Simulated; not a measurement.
Input

```yaml
crystal:
  lattice:
    - [0.0, 2.4623502104, 2.4623502104]
    - [2.4623502104, 0.0, 2.4623502104]
    - [2.4623502104, 2.4623502104, 0.0]
  atoms:
    - { symbol: Co, position: [0.125, 0.125, 0.125], spin: -1.79 }
    - { symbol: Co, position: [0.875, 0.875, 0.875], spin: -1.79 }
hamiltonian:
  xc: rpbe
  pseudopotentials:
    kind: paw
    paw:
      Co: "pseudopotentials/Co.paw"
basis:
  ecutwfc: 420
  fft_grid_basis: typed
kpoints:
  mp_grid: { grid: [12, 12, 12], shift: [0, 0, 0] }
magnetization:
  spin_polarized: true
scf:
  occupations: { method: fermi_dirac, width: 0.05 }
  lower_state_search: "off"
output:
  stress: true
  write_density: true
  write_potential: true
  elf: true
  volumetric_format: npy
```

and its output:

```
Engine: dft, x86_64-unknown-linux-gnu
Pseudopotentials: kind: paw
Pseudopotential: Co, paw, valence charge 17, recommended cutoff 420 eV (normal) 
Functional definition: RPBE
  parameter kappa = 0.804
  parameter beta = 0.06672455060314922
  exchange = rpbe_x(kappa = kappa, mu = beta*pi^2/3)
  correlation = pbe_c(beta = beta)
Crystal: 2 atoms, lattice volume = 29.859 Å³
Basis set: ecut = 420 eV, 561 PW (Γ)
Bands: 23, of which v1, the nominal top of the filled ones, is band 17 counted from 1 (16 counted from 0)
Symmetry: 48 space group operations
Space group: Fd-3m (ITA 227), of the structure as read, at distance tolerance 3.1e-5 Å
Magnetic group: BNS 227.128 (UNI 1630), of the structure as read, at distance tolerance 3.1e-5 Å
k-points: 72 of 1728
Non-local potential: Co, projectors of the file, l = 0: 3, l = 1: 2, l = 2: 3, l = 3: 1
PAW form: soft (Blöchl's): semilocal exchange-correlation on the pseudo side does not see the compensation charge
PAW frozen core: Co, regenerated for the run's functional, and the local potential with it (the file was generated under x = pbe(κ = 0.804, μ = 0.2195149727645171), c = pbe(β = 0.06672455060314922))
PAW one-centre angular grid: Co, 590 points (default); XC on 64 Gauss nodes
Initial density: superposition of atomic densities (chi_scale 0.1, normalization cell)
Starting moments: Σ|m| = 3.58 μB on 2 of 2 sites
Initial wavefunctions: pseudopotential atomic-orbital guess
Functional: x = rpbe, c = pbe(β = 0.06672455060314922)
SCF iter   1: F=—  HF=-10259.623400 eV  |F-HF|=—  |Δ(HF+E_count)|=         —  Δρ=5.37e-2 (↑3.63e-2 ↓5.37e-2)  dr2=1.85e0  dr2_m=1.10e-1  M=-3.195 μB ∫|m|=3.207 μB  β_m=0.30  ethr=3.10e-3  ⟨swp⟩=5.5  Hψ=12917  notcnv=0
spin=Collinear: Kerker preconditioning applied to the charge; magnetization (m = ρ↑ − ρ↓) channel mixes plain (no charge-response kernel on spin).
SCF iter   2: F=—  HF=-10259.461966 eV  |F-HF|=—  |Δ(HF+E_count)|=   1.61e-1  Δρ=2.37e-2 (↑2.37e-2 ↓1.99e-2)  dr2=4.20e-1  dr2_m=5.27e-2  M=-3.164 μB ∫|m|=3.203 μB  β_m=0.30  ethr=3.10e-3  ⟨swp⟩=2.9  Hψ=6443  notcnv=0  defer=66
SCF iter   3: F=—  HF=-10259.444367 eV  |F-HF|=—  |Δ(HF+E_count)|=   1.76e-2  Δρ=1.87e-2 (↑1.87e-2 ↓1.37e-2)  dr2=2.08e-1  dr2_m=3.32e-2  M=-3.168 μB ∫|m|=3.231 μB  β_m=1.00  ethr=1.24e-3  ⟨swp⟩=2.0  Hψ=3779  notcnv=0  defer=66
SCF iter   4: F=—  HF=-10259.391935 eV  |F-HF|=—  |Δ(HF+E_count)|=   5.24e-2  Δρ=8.08e-3 (↑8.08e-3 ↓4.21e-3)  dr2=9.44e-3  dr2_m=7.24e-3  M=-3.173 μB ∫|m|=3.314 μB  β_m=1.00  ethr=6.11e-4  ⟨swp⟩=2.7  Hψ=5656  notcnv=0  defer=71
SCF iter   5: F=—  HF=-10259.405404 eV  |F-HF|=—  |Δ(HF+E_count)|=   1.35e-2  Δρ=5.64e-3 (↑5.64e-3 ↓2.60e-3)  dr2=6.79e-3  dr2_m=2.41e-3  M=-3.198 μB ∫|m|=3.363 μB  β_m=1.00  ethr=2.78e-5  ⟨swp⟩=2.2  Hψ=5833  notcnv=0  defer=71
SCF iter   6: F=—  HF=-10259.421494 eV  |F-HF|=—  |Δ(HF+E_count)|=   1.61e-2  Δρ=2.67e-3 (↑2.67e-3 ↓1.60e-3)  dr2=5.05e-4  dr2_m=1.13e-3  M=-3.220 μB ∫|m|=3.395 μB  β_m=1.00  ethr=2.00e-5  ⟨swp⟩=2.0  Hψ=6484  notcnv=0  defer=71
SCF iter   7: F=—  HF=-10259.426789 eV  |F-HF|=—  |Δ(HF+E_count)|=   5.30e-3  Δρ=2.10e-3 (↑1.72e-3 ↓2.10e-3)  dr2=8.48e-5  dr2_m=9.20e-4  M=-3.244 μB ∫|m|=3.424 μB  β_m=0.30  ethr=1.48e-6  ⟨swp⟩=2.1  Hψ=4929  notcnv=0  defer=71
Mixer restart at iter 7: flushing history
spin-set hold released at iteration 7 (site moments contracting): the magnetisation degrees of freedom join the quasi-Newton model from the next iteration; the mixer history was flushed
SCF iter   8: F=—  HF=-10259.432421 eV  |F-HF|=—  |Δ(HF+E_count)|=   5.63e-3  Δρ=2.93e-3 (↑2.36e-3 ↓2.93e-3)  dr2=7.10e-5  dr2_m=1.87e-3  M=-3.262 μB ∫|m|=3.444 μB  β_m=0.44  ethr=2.50e-7  ⟨swp⟩=2.0  Hψ=5937  notcnv=0  defer=71
SCF iter   9: F=—  HF=-10259.439752 eV  |F-HF|=—  |Δ(HF+E_count)|=   7.33e-3  Δρ=3.18e-3 (↑2.58e-3 ↓3.18e-3)  dr2=6.78e-5  dr2_m=2.26e-3  M=-3.319 μB ∫|m|=3.508 μB  β_m=0.82  ethr=2.09e-7  ⟨swp⟩=3.0  Hψ=7449  notcnv=0  defer=71
SCF iter  10: F=—  HF=-10259.440958 eV  |F-HF|=—  |Δ(HF+E_count)|=   1.21e-3  Δρ=1.31e-3 (↑1.21e-3 ↓1.31e-3)  dr2=1.06e-3  dr2_m=2.02e-6  M=-3.371 μB ∫|m|=3.569 μB  β_m=0.91  ethr=1.99e-7  ⟨swp⟩=2.5  Hψ=6465  notcnv=0  defer=71
SCF iter  11: F=—  HF=-10259.440895 eV  |F-HF|=—  |Δ(HF+E_count)|=   6.34e-5  Δρ=8.80e-4 (↑6.09e-4 ↓8.80e-4)  dr2=2.86e-4  dr2_m=5.11e-6  M=-3.369 μB ∫|m|=3.567 μB  β_m=0.74  ethr=1.99e-7  ⟨swp⟩=2.2  Hψ=6127  notcnv=0  defer=71
SCF iter  12: F=—  HF=-10259.440794 eV  |F-HF|=—  |Δ(HF+E_count)|=   1.01e-4  Δρ=1.89e-4 (↑9.59e-5 ↓1.89e-4)  dr2=8.23e-6  dr2_m=6.62e-7  M=-3.369 μB ∫|m|=3.568 μB  β_m=0.84  ethr=1.99e-7  ⟨swp⟩=2.0  Hψ=5611  notcnv=0  defer=71
SCF iter  13: F=—  HF=-10259.440793 eV  |F-HF|=—  |Δ(HF+E_count)|=   6.84e-7  Δρ=9.21e-5 (↑8.38e-5 ↓9.21e-5)  dr2=3.84e-6  dr2_m=1.17e-8  M=-3.369 μB ∫|m|=3.568 μB  β_m=0.92  ethr=2.42e-8  ⟨swp⟩=2.0  Hψ=4528  notcnv=0  defer=71
SCF iter  14: F=—  HF=-10259.440793 eV  |F-HF|=—  |Δ(HF+E_count)|=   1.56e-7  Δρ=1.03e-5 (↑7.93e-6 ↓1.03e-5)  dr2=1.03e-7  dr2_m=5.87e-9  M=-3.369 μB ∫|m|=3.568 μB  β_m=0.96  ethr=1.13e-8  ⟨swp⟩=2.0  Hψ=4670  notcnv=0  defer=71
SCF iter  15: F=-10259.440793 eV  HF=-10259.440793 eV  |F-HF|=7.24e-10  |Δ(HF+E_count)|=   1.71e-8  Δρ=1.84e-6 (↑1.84e-6 ↓1.52e-6)  dr2=3.78e-9  dr2_m=9.63e-11  M=-3.369 μB ∫|m|=3.568 μB  ethr=2.94e-10  ⟨swp⟩=9.9  Hψ=19656  notcnv=0
SCF 1 converged in 15 iterations: F = -10259.440793 eV  dr2 = 3.78e-9
SCF converged after 15 iterations
Magnetization: -3.3692 μB (15.3154 up, 18.6846 down)
Absolute magnetization: 3.5697 μB (∫|ρ↑−ρ↓|, with the PAW one-centre terms)
Spin contamination: 0.0598 ħ² per cell (⟨S²⟩ above its minimum at these occupations)
Per-site moments (μB) at R_I (Å): [(-1.6876277193441753, 0.8796388570283974), (-1.6876277193441758, 0.8796388570283974)]
Free energy (F): -10259.440793 eV
Harris-Foulkes:  -10259.440793 eV  (|F-HF|=7.24e-10)
Internal energy: -10259.422286 eV  (E = F + TS)
E sigma→0 (E₀):  -10259.431539 eV
Entropy (-TS):   -0.018507 eV (-9.254 meV/atom)
Fermi energy:    12.467110 eV
--- Per-component energies (eV) ---
  E_band       = -694.514957
  E_kinetic    = 911.759710
  E_local      = -7219.159178  (includes V_loc(G=0)·N_el)
  E_nonlocal   = 917.587130
  E_hartree    = 3049.237512
  E_xc         = -316.352447
  E_vxc        = -407.323742  (∫ρ·V_xc dr)
  E_paw        = -3050.420738  (= ΣΔE_a)
  E_vpaw       = -995.857579  (= ΣTr[D̂ρ^β])
  E_aug_tail   = 0.000193  (compensation charges beyond the density's cutoff)
  E_ewald      = -4551.981829
  E_core_change = -0.092639  (= ΣΔE_core)
  E_smearing   = -0.018507  (= −TS)
  E_closure    = 0.000000  (closes the sum)
  Σ components = -10259.440793   (vs F -10259.440793, Δ=0.00e0)
--- Stress (GPa, compression-positive) ---
       15.450176       0.000000      -0.000000
        0.000000      15.450176      -0.000000
       -0.000000       0.000000      15.450176
  P = ⅓ Tr σ = 15.4502 GPa (154.502 kbar)
--- Band table (eV; the first three rows and the last of 144) ---
  k-point 0 ↑: bands = ["-81.5859", "-81.3367", "-44.9369", "-44.9369", "-44.9369", "-44.5243", "-44.5243", "-44.5243", "5.6558", "10.5167", "10.5167", "10.5425", "10.5425", "10.5425", "12.4759", "12.4759", "12.4759", "14.0992", "14.0992", "25.9856", "25.9856", "25.9856", "26.3247"]
  k-point 1 ↑: bands = ["-81.5827", "-81.3401", "-44.9402", "-44.9402", "-44.9362", "-44.5258", "-44.5212", "-44.5212", "5.7935", "10.3716", "10.3716", "10.5498", "10.7226", "10.7226", "12.3966", "12.4705", "12.4705", "14.0942", "14.0942", "23.6552", "25.1182", "25.1182", "26.9030"]
  k-point 2 ↑: bands = ["-81.5735", "-81.3490", "-44.9487", "-44.9487", "-44.9342", "-44.5297", "-44.5128", "-44.5128", "6.1992", "10.2771", "10.2771", "10.5791", "10.8965", "10.8965", "12.1672", "12.4804", "12.4804", "14.0747", "14.0747", "21.1613", "24.2443", "24.2443", "26.3310"]
  k-point 71 ↓: bands = ["-83.5420", "-83.5420", "-47.0450", "-47.0450", "-46.7723", "-46.7723", "-46.4959", "-46.4959", "8.3274", "8.3274", "9.4654", "9.4654", "9.9481", "9.9481", "10.3040", "10.3040", "12.2728", "12.2728", "14.5933", "14.5933", "15.3834", "15.3834", "27.0271"]
```

The RPBE equation of state behind this (2 atoms in its input) took 8.7 s on 2 threads of Intel Xeon Platinum 8175M (Skylake/Cascade Lake). The host was shared, so the time is rough. The program was a development build.
